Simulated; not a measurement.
## ScAs in the rocksalt structure

Level of theory: DFT, r²SCAN, scalar-relativistic, no spin polarisation; plane waves to 500 eV with PAW datasets, 10×10×10 k-mesh, Gaussian smearing of 0.05 eV; PAW files: the program's generated set soft_2.

```xyz
2
Lattice="0.0000 2.7379 2.7379 2.7379 0.0000 2.7379 2.7379 2.7379 0.0000" Properties=species:S:1:pos:R:3 pbc="T T T"
Sc    2.7379    2.7379    2.7379
As    0.0000    0.0000    0.0000
```

The start was a prototype's sites filled with these elements; the Crystallography Open Database holds the compound in this structure.

The cell is relaxed to zero pressure at this level.

The cell has space group Fm-3m (read at 0.01 Å). In it the stress is 0.00, 0.00, 0.00, 0.00, 0.00, 0.00 GPa and the largest force component 0.000 eV/Å. Each change below starts from this cell, without further relaxation. Stress is in GPa, positive in compression, in the order xx, yy, zz, yz, xz, xy; energies are counted from the cell above and are free energies with the smearing's entropy, which match forces and stress in a metal.

Q: One atom was moved along a Cartesian axis, and these forces appeared. Which atom, and about how far?
```tsv
atom	Fx (eV/Å)	Fy	Fz
Sc1	0.000	-0.113	0.000
As2	0.000	0.113	0.000
```

A: Atom 1 (Sc) is moved by 0.02 Å along y; the energy changes by 1.1 meV per cell. Moving the other atom the opposite way is the same thing.

Q: What stress follows from an engineering strain of 1 % in zz, atoms carried along?

A: -0.37, -0.37, -1.87, 0.00, 0.00, 0.00 GPa; the energy changes by 2.4 meV per cell.
The change of the stress over the strain gives a clamped-atom stiffness of about 187 GPa for this component, a secant value that lies under the elastic constant in tension and over it in compression, by several per cent for each per cent of strain.
In a harmonic crystal the energy would rise by V(½Cε² − σ₀ε), with σ₀ the stress of the unstrained cell, = 2.4 meV, which matches.

Q: All atoms and the cell are disturbed at random:
```xyz
2
Lattice="-0.0057 2.7656 2.7346 2.7762 0.0146 2.7142 2.7194 2.6884 0.0715" Properties=species:S:1:pos:R:3 pbc="T T T"
Sc    2.7273    2.7280    2.7825
As    0.0176    0.0063   -0.0223
```
Give the energy change, the stress and the forces.

A: 32.8 meV per cell; stress 0.06, 1.90, 4.37, -1.56, -0.73, 1.02 GPa.
| atom | Fx (eV/Å) | Fy | Fz |
| --- | --- | --- | --- |
| Sc1 | 0.176 | 0.057 | -0.307 |
| As2 | -0.176 | -0.057 | 0.307 |

Time and hardware: 4 timed runs behind this (r2SCAN single point; inputs of 2 atoms) needed 9 to 61 s of wall time each, on 2 threads (processor not recorded). The program was a development build.
